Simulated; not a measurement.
A relaxation of cell and atoms of MgO placed in the structure of BeO (space group No. 186) with a PAW code, at the level PBEsol. It starts from a supercell of the PBEsol minimum, slightly strained and with each coordinate displaced at random by about 0.15 Å.

```yaml
crystal:
  lattice:
    - [6.5758243004, -0.0499909334, -0.0498316316]
    - [-1.6656027898, 2.8433689042, 0.0012563594]
    - [-0.0379262196, -0.0196884659, 5.0183812351]
  atoms:
    - { symbol: Mg, position: [0.2179961943, 0.6556273297, -0.0167310541] }
    - { symbol: Mg, position: [0.3210065462, 0.4011289781, 0.5139680659] }
    - { symbol: O, position: [0.1895610749, 0.6912677983, 0.3797515813] }
    - { symbol: O, position: [0.3188154523, 0.3065491204, 0.9349334461] }
    - { symbol: Mg, position: [0.6944455459, 0.6663570274, 0.023824488] }
    - { symbol: Mg, position: [0.8274807306, 0.3544631539, 0.5028767116] }
    - { symbol: O, position: [0.6839666622, 0.748480595, 0.337803275] }
    - { symbol: O, position: [0.8249771233, 0.3047217882, 0.8673740586] }
kpoints:
  mp_grid: { grid: [6, 6, 4] }
hamiltonian:
  xc: pbesol
scf:
  occupations: { method: fermi_dirac, width: 0.05 }
relax:
  f_tol: 0.01
  cell: {}
  max_steps: 120
```

The trajectory has 9 recorded frames, each with fractional positions and then forces in eV/Å along x, y and z. The last, and any step after a large change of cell, is solved on a basis re-selected at its cell; pressure is positive in compression.

Step 1: energy 0.0 meV/atom from step 1, largest force component 8.637 eV/Å, pressure +16.26 GPa; a = 6.576 Å, b = 3.295 Å, c = 5.019 Å, α = 89.95°, β = 90.87°, γ = 120.80°
```
Mg 0.2180 0.6556 0.9833    -7.100   3.876   2.333
Mg 0.3210 0.4011 0.5140     4.239  -2.745   0.269
O  0.1896 0.6913 0.3798    -3.567   2.053   0.031
O  0.3188 0.3065 0.9349     6.079  -3.251  -3.166
Mg 0.6944 0.6664 0.0238     0.346  -0.867  -7.649
Mg 0.8275 0.3545 0.5029     0.338   1.068  -1.583
O  0.6840 0.7485 0.3378    -0.841  -0.393   8.637
O  0.8250 0.3047 0.8674     0.506   0.259   1.128
```

Step 2: energy -262.6 meV/atom from step 1, largest force component 4.664 eV/Å, pressure +7.73 GPa; a = 6.470 Å, b = 3.335 Å, c = 5.086 Å, α = 89.78°, β = 89.99°, γ = 120.70°
```
Mg 0.2094 0.6816 0.9911    -4.074   1.651   1.267
Mg 0.3279 0.3737 0.4983     2.501  -1.603   0.549
O  0.1879 0.6859 0.3900    -2.215   1.474  -0.333
O  0.3179 0.3256 0.9087     3.692  -1.572  -1.738
Mg 0.6917 0.6721 0.0231    -0.251  -0.195  -4.531
Mg 0.8300 0.3445 0.5055     0.297   0.869  -1.036
O  0.6876 0.7332 0.3556    -0.364  -0.884   4.664
O  0.8259 0.3121 0.8715     0.414   0.258   1.159
```

Step 3: energy -457.3 meV/atom from step 1, largest force component 1.045 eV/Å, pressure +1.66 GPa; a = 6.599 Å, b = 3.255 Å, c = 5.093 Å, α = 90.75°, β = 89.83°, γ = 120.51°
```
Mg 0.1785 0.6722 0.9952    -0.729   0.522   0.224
Mg 0.3423 0.3592 0.4975     0.472  -0.365   0.100
O  0.1767 0.6720 0.3889    -0.428   0.330  -0.061
O  0.3429 0.3613 0.8920     0.658  -0.499  -0.321
Mg 0.6767 0.6889 0.0076     0.089  -0.119  -1.002
Mg 0.8420 0.3463 0.5005     0.045   0.119  -0.230
O  0.6762 0.6750 0.3775    -0.092  -0.038   1.045
O  0.8431 0.3538 0.8845    -0.016   0.049   0.245
```

Q: Estimate where the relaxation ends.

A:
Step 4: energy -472.0 meV/atom from step 1, largest force component 0.016 eV/Å, pressure +0.08 GPa; a = 6.596 Å, b = 3.293 Å, c = 5.047 Å, α = 89.97°, β = 90.09°, γ = 120.10°
```
Mg 0.1766 0.6827 0.9955    -0.003  -0.005   0.006
Mg 0.3431 0.3493 0.4958    -0.006   0.016  -0.008
O  0.1763 0.6824 0.3903     0.010  -0.011  -0.002
O  0.3432 0.3500 0.8903    -0.001   0.000   0.001
Mg 0.6765 0.6823 0.9956    -0.007   0.007  -0.001
Mg 0.8432 0.3499 0.4954    -0.001  -0.012   0.010
O  0.6762 0.6820 0.3903     0.002   0.010   0.003
O  0.8431 0.3499 0.8904     0.007  -0.005  -0.010
```

Step 5: energy -472.0 meV/atom from step 1, largest force component 0.004 eV/Å, pressure -0.05 GPa; a = 6.598 Å, b = 3.300 Å, c = 5.034 Å, α = 90.00°, β = 90.05°, γ = 120.06°
```
Mg 0.1765 0.6828 0.9950     0.001  -0.001   0.003
Mg 0.3431 0.3495 0.4950    -0.001  -0.001   0.002
O  0.1765 0.6826 0.3910    -0.001   0.000  -0.003
O  0.3430 0.3494 0.8909     0.000   0.001  -0.002
Mg 0.6765 0.6828 0.9950     0.001  -0.002   0.002
Mg 0.8431 0.3494 0.4950     0.002   0.003   0.004
O  0.6765 0.6826 0.3909    -0.001  -0.001  -0.002
O  0.8430 0.3495 0.8910    -0.001   0.000  -0.003
```

Step 6: energy -472.1 meV/atom from step 1, largest force component 0.001 eV/Å, pressure 0.00 GPa; a = 6.604 Å, b = 3.303 Å, c = 5.022 Å, α = 90.00°, β = 90.06°, γ = 120.07°
```
Mg 0.1765 0.6827 0.9946     0.000   0.000  -0.001
Mg 0.3431 0.3495 0.4946     0.000   0.000  -0.001
O  0.1765 0.6826 0.3914     0.000   0.000   0.001
O  0.3430 0.3495 0.8914     0.000   0.000   0.001
Mg 0.6765 0.6827 0.9946     0.000   0.000  -0.001
Mg 0.8431 0.3495 0.4946     0.000   0.000  -0.001
O  0.6765 0.6826 0.3914     0.000   0.000   0.001
O  0.8430 0.3495 0.8914     0.000   0.000   0.001
```

Step 7: energy -472.8 meV/atom from step 1, largest force component 0.001 eV/Å, pressure +0.10 GPa; a = 6.604 Å, b = 3.303 Å, c = 5.022 Å, α = 90.00°, β = 90.06°, γ = 120.07°
```
Mg 0.1765 0.6827 0.9946     0.000   0.000  -0.001
Mg 0.3431 0.3495 0.4946     0.000   0.000  -0.001
O  0.1765 0.6826 0.3914     0.000   0.000   0.001
O  0.3430 0.3495 0.8914     0.000   0.000   0.001
Mg 0.6765 0.6827 0.9946     0.000   0.000  -0.001
Mg 0.8431 0.3495 0.4946     0.000   0.000  -0.001
O  0.6765 0.6826 0.3914     0.000   0.000   0.001
O  0.8430 0.3495 0.8914     0.000   0.000   0.001
```

Step 8: energy -472.8 meV/atom from step 1, largest force component 0.000 eV/Å, pressure +0.01 GPa; a = 6.605 Å, b = 3.303 Å, c = 5.022 Å, α = 90.00°, β = 90.00°, γ = 120.01°
```
Mg 0.1765 0.6827 0.9945     0.000   0.000   0.000
Mg 0.3431 0.3494 0.4945     0.000   0.000   0.000
O  0.1765 0.6827 0.3914     0.000   0.000   0.000
O  0.3431 0.3494 0.8914     0.000   0.000   0.000
Mg 0.6765 0.6827 0.9945     0.000   0.000   0.000
Mg 0.8431 0.3494 0.4945     0.000   0.000   0.000
O  0.6765 0.6827 0.3914     0.000   0.000   0.000
O  0.8431 0.3494 0.8914     0.000   0.000   0.000
```

Step 9: energy -472.8 meV/atom from step 1, largest force component 0.000 eV/Å, pressure +0.01 GPa; a = 6.605 Å, b = 3.303 Å, c = 5.022 Å, α = 90.00°, β = 90.00°, γ = 120.01°
```
Mg 0.1765 0.6827 0.9945     0.000   0.000   0.000
Mg 0.3431 0.3494 0.4945     0.000   0.000   0.000
O  0.1765 0.6827 0.3914     0.000   0.000   0.000
O  0.3431 0.3494 0.8914     0.000   0.000   0.000
Mg 0.6765 0.6827 0.9945     0.000   0.000   0.000
Mg 0.8431 0.3494 0.4945     0.000   0.000   0.000
O  0.6765 0.6827 0.3914     0.000   0.000   0.000
O  0.8431 0.3494 0.8914     0.000   0.000   0.000
```

The walk took 7 steps and changed the volume by +1.6 %. The last SCF, on a fresh basis, lies 473 meV an atom below the first. At the end: the symmetry is P6_3mc (No. 186, hexagonal); conventional cell a = 3.302 Å, c = 5.022 Å, 11.86 Å³ an atom. Mg is surrounded by 4 O at 1.98–1.99 Å; O is surrounded by 4 Mg at 1.98–1.99 Å.

Command: `dft run input.yaml --threads 2 --pin off --max-ram 2211MiB --backend cpu --events-out ev --progress --plain --runs-dir out`. It took 83 s on 2 threads of Arm Neoverse V2, with other jobs on the host, load about 0.3 per core; peak host memory 0.46 GiB.

Simulation only: spin-unpolarised, and no claim that this is the phase found in nature.
